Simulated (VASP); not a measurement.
Set up this calculation in VASP 6.6.1, as the native input.

- Task: single point
- Functional: PBEsol
- Potentials or basis: VASP PAW PBE potentials, release 64 (V_sv, Se)
- Cutoff: 520 eV
- k mesh: 6 × 6 × 6
- Occupations: gaussian, width 0.05 eV
- Spin: collinear spin, ferromagnetic start
- Starting moments: [2.0, 0.0] μB
- Fixed moment: 3 μB
- Hubbard terms: V d U = 6 eV
- Further INCAR settings: ALGO = Normal; EDIFF = 1e-07; NBANDS = 20

The structure of VSe lies in POSCAR:

```
VSe
1.0
    3.3195141700      0.0000000000      0.0000000000
    0.0000000000      3.3195141700      0.0000000000
    0.0000000000      0.0000000000      3.3195141700
V Se
1 1
Direct
    0.0000000000      0.0000000000      0.0000000000
    0.5000000000      0.5000000000      0.5000000000
```

The cell comes from a database or a generator and needn't be the stable form of this composition.

One way to write it, as run:

INCAR

```
  ALGO = Normal
  EDIFF = 1E-7
  ENCUT = 520
  GGA = PS
  ISIF = 2
  ISMEAR = 0
  ISPIN = 2
  LASPH = True
  LCHARG = True
  LDAU = True
  LDAUJ = 0 0
  LDAUL = 2 -1
  LDAUPRINT = 1
  LDAUTYPE = 2
  LDAUU = 6 0
  LELF = True
  LMAXMIX = 4
  LORBIT = 11
  LREAL = False
  LVHAR = True
  LWAVE = False
  MAGMOM = 2 0
  NBANDS = 20
  NELM = 100
  NUPDOWN = 3
  PREC = Accurate
  SIGMA = 0.05
```

KPOINTS

```
k-points
0
Gamma
  6 6 6
```

Potentials or basis: VASP PAW PBE potentials, release 64 (V_sv, Se).

The run is started by

```sh
$ cat potpaw_PBE.64/V_sv/POTCAR potpaw_PBE.64/Se/POTCAR > POTCAR
$ mpirun -np 1 vasp_std > vasp.out
```

It gave:

The pressure is 0.5 GPa. The net moment is 3.00 μB per cell. The site moments are V +2.92; Se -0.35 μB and the valence electrons inside the program's atomic spheres are V 11.31; Se 3.83.

Caveat: the PAW data sets were made with another functional, which shifts forces and pressure a little; the total moment is fixed, so each spin has its own Fermi level.

Run time: 85 s on 1 thread of Intel(R) Xeon(R) Platinum 8175M CPU @ 2.50GHz (Skylake/Cascade Lake), with other jobs on the host, peak memory 0.18 GiB.
